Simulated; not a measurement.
Suppose MgZn3Se3S takes space group Pmn2_1 (No. 31), with Mg on 2a; Zn on 4b and 2a; Se on 2a and 4b; S on 2a. This trial cell of MgZn3Se3S was written down by chemical analogy.

Method: DFT PBE, scalar-relativistic, plane waves, PAW. Cutoff 420 eV, Γ-centred mesh, Gaussian smearing, no spin polarisation.

Energies over the elements count from the elements' standard structures at the same level, with no fitted energy shifts.

Question: Which cell and coordinates does it relax to?

Answer:

Space group Pmn2_1 (No. 31). a = 8.081 Å, b = 7.026 Å, c = 6.617 Å, α = 90.00°, β = 90.00°, γ = 90.00°
```csv
atom,site,symmetry,x,y,z
Mg,2a,m..,0.5000,0.1501,0.4944
Zn,4b,1,0.7434,0.6691,0.4957
Zn,2a,m..,0.0000,0.1750,0.5134
Se,2a,m..,0.0000,0.8410,0.3872
Se,4b,1,0.7554,0.3369,0.3711
S,2a,m..,0.5000,0.8189,0.3715
```

Mg is surrounded by 1 S at 2.47 Å and 3 Se at 2.58–2.60 Å; around Zn on a site of symmetry 1 lie 1 S at 2.38 Å and 3 Se at 2.48–2.51 Å; Se on a site of symmetry m has 3 Zn at 2.49–2.51 Å and 1 Mg at 2.60 Å; around S lie 3 Zn at 2.37–2.38 Å and 1 Mg at 2.47 Å; 2 more sites not described. Another local minimum with the same sites may exist.

Question: Where does its energy lie, and is it a metal?

Answer: The energy over the elements is −0.868 eV/atom. The gap on the 4×4×4 mesh of the 16-atom cell is 1.68 eV.

The last run used Gaussian smearing of 0.02 eV. Kohn–Sham gaps at this level usually fall short of measured ones. The reference forms of S and Se are held partly by dispersion forces, which this level lacks. A later test with randomly moved atoms came back to the same energy, though modes that don't fit the test's cell weren't probed. Another cell of the same search, in P3m1, lies 17 meV/atom lower, so this cell isn't the stable form at this level.

Run times: 3 of the runs behind this (PBE cell relaxation; inputs of 8 to 16 atoms) took 1.8 to 9.7 min of wall time each, on one thread of Intel Xeon at 2.7 GHz. Launch command: `dft run input.yaml --threads 1 --pin off --max-ram 2560MiB --backend cpu --events-out ev --progress --plain --runs-dir out`. The hosts were shared with other jobs. The program was a development build.
